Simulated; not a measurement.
# SiO2: properties of a relaxed candidate, part 2 of 2

This session takes a relaxed cell of SiO2 and sets out to get the carriers' masses and repeat the electronic structure at other levels of theory.

unnamed code; DFT PBE, scalar-relativistic, plane waves, PAW. Earlier steps stand in the parts before.

**6. Levels beside the edges (r2SCAN)**

input.yaml

```yaml
crystal:
  lattice:
    - [-1.7633636022, 1.7633636022, 4.26023994]
    - [1.7633636022, -1.7633636022, 4.26023994]
    - [1.7633636022, 1.7633636022, -4.26023994]
  atoms:
    - { symbol: Si, position: [0.0, 0.0, 0.0] }
    - { symbol: Si, position: [0.75, 0.25, 0.5] }
    - { symbol: O, position: [0.7921739404, 0.7921739404, 0.0] }
    - { symbol: O, position: [0.9578260596, 0.4578260596, 0.5] }
    - { symbol: O, position: [0.5421739404, 0.0421739404, 0.5] }
    - { symbol: O, position: [0.2078260596, 0.2078260596, 0.0] }
basis:
  ecutwfc: 500
kpoints:
  mp_grid: { grid: [10, 10, 10] }
hamiltonian:
  xc: r2scan
scf:
  occupations: { method: gaussian, width: 0.02 }
output:
  forces: false
  stress: false
  eigenvalues: true
  eigenstates:
    kpoints:
      - [0.0, 0.0, 0.427083]
      - [-0.005612961, 0.005612961, 0.432695961]
      - [0.005612961, -0.005612961, 0.421470039]
      - [0.005612961, -0.005612961, 0.432695961]
      - [-0.005612961, 0.005612961, 0.421470039]
      - [0.013560765, 0.013560765, 0.413522235]
      - [-0.013560765, -0.013560765, 0.440643765]
      - [0.0, 0.0, 0.435020925]
      - [0.0, 0.0, 0.419145075]
      - [0.005619946, 0.013557871, 0.421463054]
      - [-0.005619946, -0.013557871, 0.432702946]
      - [0.013557871, 0.005619946, 0.421463054]
      - [-0.013557871, -0.005619946, 0.432702946]
      - [0.007829311, 0.007829311, 0.425734977]
      - [-0.007829311, -0.007829311, 0.428431023]
      - [0.0, 0.0, 0.0]
      - [-0.005612961, 0.005612961, 0.005612961]
      - [0.005612961, -0.005612961, -0.005612961]
      - [0.005612961, -0.005612961, 0.005612961]
      - [-0.005612961, 0.005612961, -0.005612961]
      - [0.013560765, 0.013560765, -0.013560765]
      - [-0.013560765, -0.013560765, 0.013560765]
      - [0.0, 0.0, 0.007937925]
      - [0.0, 0.0, -0.007937925]
      - [0.005619946, 0.013557871, -0.005619946]
      - [-0.005619946, -0.013557871, 0.005619946]
      - [0.013557871, 0.005619946, -0.005619946]
      - [-0.013557871, -0.005619946, 0.005619946]
      - [0.007829311, 0.007829311, -0.001348023]
      - [-0.007829311, -0.007829311, 0.001348023]
    e_range: [-8.177878, 8.177878]
checkpoint:
  read: start.run
  write: ck
  compress: false
  write_wavefunctions: false
  write_every: 100000
```

The run is started by

```sh
> dft run input.yaml --threads 1 --pin off --max-ram 2560MiB --backend cpu --events-out ev --progress --plain --runs-dir out
```

What it wrote (excerpt; [...] marks lines left out):

```text
[...]
NSCF: frozen V_eff on 30 k-points
SCF converged after 2 iterations
Free energy (F): -3558.864966 eV
[...]
E sigma→0 (E₀):  -3558.864966 eV
Fermi energy:    10.663308 eV
[...]
--- Band table (eV; the first three rows and the last of 102) ---
  k-point 0: bands = ["-14.9474", "-12.1179", "-11.0546", "-10.2970", "-0.2203", "-0.2203", "0.8974", "1.1993", "2.0001", "2.0001", "3.6910", "5.8538", "6.4717", "6.4717", "6.6356", "6.6356", "14.0079", "16.6715", "19.1764", "20.3150", "20.3449", "22.0731"]
[...]
```

It took 14 s on 1 thread of Intel Xeon Platinum 8259CL at 2.50GHz (Skylake/Cascade Lake), shared host; peak memory 0.64 GiB.

The search puts the valence top at k = (0.000, 0.000, 0.427) and the conduction bottom at (0.000, 0.000, 0.000), 6.68 eV apart.

Curvature masses (electron masses; step 0.02 1/Å; n/a where the band is flat or the point is no extremum):

```csv
carrier,band,x,y,z,[110],[101],[011],[111]
hole,16,1.74,1.74,18.71,1.50,3.19,3.19,2.17
electron,17,0.40,0.40,0.43,0.40,0.41,0.41,0.41
```

**7. Level of theory: HSE06**

input.yaml

```yaml
crystal:
  lattice:
    - [-1.7633636022, 1.7633636022, 4.26023994]
    - [1.7633636022, -1.7633636022, 4.26023994]
    - [1.7633636022, 1.7633636022, -4.26023994]
  atoms:
    - { symbol: Si, position: [0.0, 0.0, 0.0] }
    - { symbol: Si, position: [0.75, 0.25, 0.5] }
    - { symbol: O, position: [0.7921739404, 0.7921739404, 0.0] }
    - { symbol: O, position: [0.9578260596, 0.4578260596, 0.5] }
    - { symbol: O, position: [0.5421739404, 0.0421739404, 0.5] }
    - { symbol: O, position: [0.2078260596, 0.2078260596, 0.0] }
basis:
  ecutwfc: 420
kpoints:
  mp_grid: { grid: [8, 8, 8] }
  band_path:
    path:
      - [[0.0, 0.0, 0.0], [0.0, 0.0, 0.5], [0.25, 0.25, 0.25], [0.0, 0.5, 0.0], [0.0, 0.0, 0.0], [0.5, 0.5, -0.5], [0.29283075, 0.70716925, -0.29283075]]
      - [[-0.29283075, 0.29283075, 0.29283075], [0.0, 0.0, 0.0]]
      - [[0.0, 0.0, 0.5], [-0.08566149, 0.08566149, 0.5]]
      - [[0.5, 0.5, -0.08566149], [0.5, 0.5, -0.5]]
    npoints: 4
hamiltonian:
  xc: hse06
scf:
  occupations: { method: gaussian, width: 0.02 }
output:
  forces: true
  stress: true
  eigenvalues: true
  populations: true
  dos: { projected: true, de: 0.02 }
  bader: false
  write_density: true
  write_potential: true
  elf: true
  volumetric_format: npy
```

The run is started by

```sh
> dft run input.yaml --threads 1 --pin off --max-ram 2560MiB --backend cpu --events-out ev --progress --plain --runs-dir out
```

What it wrote:

```text
Warning: output.stress: scf.convergence.dr2_threshold = 1e-7 eV (the SCF's general default) is looser than the 6e-10 eV advised for a printed stress (1e-10 eV for each atom of the cell: 6). What an SCF threshold leaves in a stress goes as its square root, and in the free energy as the threshold itself, and one threshold admits the most on a small cell: of the crystals measured, under no hybrid functional and no lock of the moments, on runs that ended without the residual-converged pass, on stresses that held no estimate of that error, the worst erred by over 100 MPa in a component at 1e-7 eV an atom and by under 5 at 1e-10. Set scf.convergence.dr2_threshold to 6e-10 eV or tighter. The threshold is an SCF's pass mark: one that does not reach it within its budget of iterations ends unconverged, or closes short of it on a stop that the run arms, and scf.convergence.dr2_threshold's page says what that costs each kind of run
Warning: output.stress: scf.exx.energy_threshold = 1e-6 eV is looser than the 6e-8 eV advised for a stress under a hybrid functional (1e-8 eV for each atom of the cell: 6). Every SCF of the exchange loop can meet its threshold on dr2 while the loop round them stops early: no threshold on dr2 bounds what that leaves in the stress. Set scf.exx.energy_threshold to 6e-8 eV or tighter. The threshold is the loop's pass mark: a loop that does not reach it within its budget of cycles ends unconverged, and scf.exx.energy_threshold's page has the law
Warning: RAYON_NUM_THREADS=1 ignored (pool sized by the plan → 1); use --threads N
[... 4 set-up lines as earlier in the session ...]
Functional definition: HSE06
  parameter a = 0.25
  parameter omega = 0.11/bohr
  exchange = pbe_x - a*pbe_x_sr(omega) + a*exact_x_sr(omega)
  correlation = pbe_c
Crystal: 6 atoms, lattice volume = 52.988 Å³
Basis set: ecut = 420 eV, 1055 PW (Γ), exchange–correlation on 72×72×72 points (8 copies of the dense FFT grid, shifted against one another)
Bands: 22, of which v1, the nominal top of the filled ones, is band 16 counted from 1 (15 counted from 0)
[... 2 set-up lines as earlier in the session ...]
k-points: 59 of 512
[... 3 set-up lines as earlier in the session ...]
PAW frozen core: Si, regenerated for the run's functional, and the local potential with it (the file was generated under x = pbe(κ = 0.804, μ = 0.2195149727645171), c = pbe(β = 0.06672455060314922))
PAW frozen core: O, regenerated for the run's functional, and the local potential with it (the file was generated under x = pbe(κ = 0.804, μ = 0.2195149727645171), c = pbe(β = 0.06672455060314922))
PAW one-centre angular grid: Si, 110 points (default); XC on 64 Gauss nodes
PAW one-centre angular grid: O, 110 points (default); XC on 96 Gauss nodes
[... 2 set-up lines as earlier in the session ...]
Functional: x = pbe(κ = 0.804, μ = 0.2195149727645171), c = pbe(β = 0.06672455060314922), warm-up for x = pbe(κ = 0.804, μ = 0.2195149727645171) + 0.25 (exact − pbe) at short range (hse, ω = 0.20786987370883472 Å⁻¹), c = pbe(β = 0.06672455060314922); HSE06 as pw.x's `hse` composes it (authors' and Libxc's form: `xc: wpbeh`)
SCF iter   1: F=—  HF=-3546.758435 eV  |F-HF|=—  |Δ(HF+E_count)|=         —  Δρ=4.07e-3  dr2=3.28e-3  ethr=1.77e-3  ⟨swp⟩=2.3  Hψ=9660  notcnv=0
preconditioner: auto → none  [insulator: Δε(μ)=5.827 eV  Ē_g=17.987 eV  σ=0.020 eV  W_gap=1.00  n_scr=10 (ndim 8)  ℏωp=28.9 eV  f_vac=0.005  D(μ)=0.00/eV (n_scr^D=0)]
SCF iter   2: F=-3546.759398 eV  HF=-3546.759073 eV  |F-HF|=3.26e-4  |Δ(HF+E_count)|=   6.38e-4  Δρ=1.94e-3  dr2=6.21e-4  ethr=1.02e-5  ⟨swp⟩=4.6  Hψ=3238  notcnv=0  defer=11
SCF 1 stopped early in 2 iterations: F = -3546.759398 eV  dr2 = 6.21e-4
```

It took 4.5 min on 1 thread of Intel Xeon Platinum 8259CL at 2.50GHz (Skylake/Cascade Lake), shared host.

The run hit its time limit, so its numbers aren't used.

**8. Level of theory: PBEsol**

Changes to input.yaml since step 7:

```diff
@@ -15,3 +15,3 @@
 kpoints:
-  mp_grid: { grid: [8, 8, 8] }
+  mp_grid: { grid: [10, 10, 10] }
   band_path:
@@ -22,7 +22,8 @@
       - [[0.5, 0.5, -0.08566149], [0.5, 0.5, -0.5]]
-    npoints: 4
+    npoints: 14
 hamiltonian:
-  xc: hse06
+  xc: pbesol
 scf:
   occupations: { method: gaussian, width: 0.02 }
+  n_extra_bands: 15
 output:
@@ -32,4 +33,4 @@
   populations: true
-  dos: { projected: true, de: 0.02 }
-  bader: false
+  dos: { projected: true, de: 0.02, nscf_kmesh: { grid: [15, 15, 15] } }
+  bader: true
   write_density: true
```

The run is started by

```sh
> dft run input.yaml --threads 1 --pin off --max-ram 2560MiB --backend cpu --events-out ev --progress --plain --runs-dir out
```

What it wrote:

```text
Warning: RAYON_NUM_THREADS=1 ignored (pool sized by the plan → 1); use --threads N
scf.n_extra_bands = 15 over 16 filled bands (N_el = 32.0): the run solves 31 bands
[... 4 set-up lines as earlier in the session ...]
Functional definition: PBEsol
  exchange = pbesol_x
  correlation = pbesol_c
Crystal: 6 atoms, lattice volume = 52.988 Å³
Basis set: ecut = 420 eV, 1055 PW (Γ), exchange–correlation on 72×72×72 points (8 copies of the dense FFT grid, shifted against one another)
Bands: 31, of which v1, the nominal top of the filled ones, is band 16 counted from 1 (15 counted from 0)
[... 2 set-up lines as earlier in the session ...]
k-points: 102 of 1000
[... 6 set-up lines as earlier in the session ...]
PAW one-centre angular grid: O, 110 points (default); XC on 64 Gauss nodes
[... 2 set-up lines as earlier in the session ...]
Functional: x = pbesol(κ = 0.804, μ = 0.12345679012345678), c = pbesol(β = 0.046)
SCF iter   1: F=—  HF=-3492.433198 eV  |F-HF|=—  |Δ(HF+E_count)|=         —  Δρ=1.35e-2  dr2=6.68e-2  ethr=1.77e-3  ⟨swp⟩=6.1  Hψ=16953  notcnv=0  defer=131
preconditioner: auto → none  [insulator: Δε(μ)=5.631 eV  Ē_g=21.049 eV  σ=0.020 eV  W_gap=1.00  n_scr=10 (ndim 8)  ℏωp=28.9 eV  f_vac=0.005  D(μ)=0.00/eV (n_scr^D=0)  ε∞_Penn≈2.9]
SCF iter   2: F=—  HF=-3492.414543 eV  |F-HF|=—  |Δ(HF+E_count)|=   1.87e-2  Δρ=4.17e-3  dr2=6.60e-3  ethr=2.09e-4  ⟨swp⟩=2.0  Hψ=4671  notcnv=0  defer=850
SCF iter   3: F=—  HF=-3492.412900 eV  |F-HF|=—  |Δ(HF+E_count)|=   1.64e-3  Δρ=5.88e-4  dr2=6.17e-5  ethr=2.06e-5  ⟨swp⟩=2.0  Hψ=4169  notcnv=0  defer=854
SCF iter   4: F=—  HF=-3492.412973 eV  |F-HF|=—  |Δ(HF+E_count)|=   7.32e-5  Δρ=1.28e-4  dr2=6.78e-6  ethr=1.93e-7  ⟨swp⟩=2.1  Hψ=3797  notcnv=0  defer=854
SCF iter   5: F=—  HF=-3492.412972 eV  |F-HF|=—  |Δ(HF+E_count)|=   1.74e-6  Δρ=1.73e-5  dr2=1.16e-7  ethr=2.12e-8  ⟨swp⟩=2.2  Hψ=3628  notcnv=0  defer=854
SCF iter   6: F=-3492.412972 eV  HF=-3492.412972 eV  |F-HF|=1.53e-9  |Δ(HF+E_count)|=  1.65e-10  Δρ=2.26e-6  dr2=1.05e-9  ethr=3.13e-10  ⟨swp⟩=13.4  Hψ=21595  notcnv=0
SCF 1 converged in 6 iterations: F = -3492.412972 eV  dr2 = 1.05e-9
NSCF: frozen V_eff on 130 k-points
NSCF: frozen V_eff on 288 k-points
```

It took 67 s on 1 thread of Intel Xeon Platinum 8259CL at 2.50GHz (Skylake/Cascade Lake), shared host.

The run hit its time limit, so its numbers aren't used.

**9. Comparison of the levels of theory**

```csv
level,gap (eV),pressure (GPa),CPU time,against the first
PBE,5.79,0.0,1.8 min,× 1
r2SCAN,6.68,-8.7,2.2 min,× 1.2
```

All at the geometry relaxed with the first.

**10. Outcome**

The summary covers parts 1 to 2.

| quantity | value |
| --- | --- |
| gap over the zone | 5.79 eV, indirect |
| valence top, conduction bottom (fractional k) | (-0.005, 0.000, 0.427), (0.000, 0.000, 0.000) |
| hole masses | 1.55 to 16.75 m0 along the directions sampled |
| electron masses | 0.40 to 0.44 m0 along the directions sampled |
| gap (r2SCAN) | 6.68 eV, indirect on the path |
| Bader charges (r2SCAN) | Si +3.34, O -1.67 e |
| gap over the zone (r2SCAN) | 6.68 eV, indirect |
| valence top, conduction bottom (fractional k) (r2SCAN) | (0.000, 0.000, 0.427), (0.000, 0.000, 0.000) |
| hole masses (r2SCAN) | 1.50 to 18.71 m0 along the directions sampled |
| electron masses (r2SCAN) | 0.40 to 0.43 m0 along the directions sampled |

The curvatures give 0.40 to 0.44 m0 for electrons and 1.55 to 16.75 m0 for holes. These cover the sampled directions only. The gap runs from 5.79 eV with PBE to 6.68 eV with r2SCAN. At this fixed cell r2SCAN gives -8.7 GPa, so it would relax to a smaller volume.
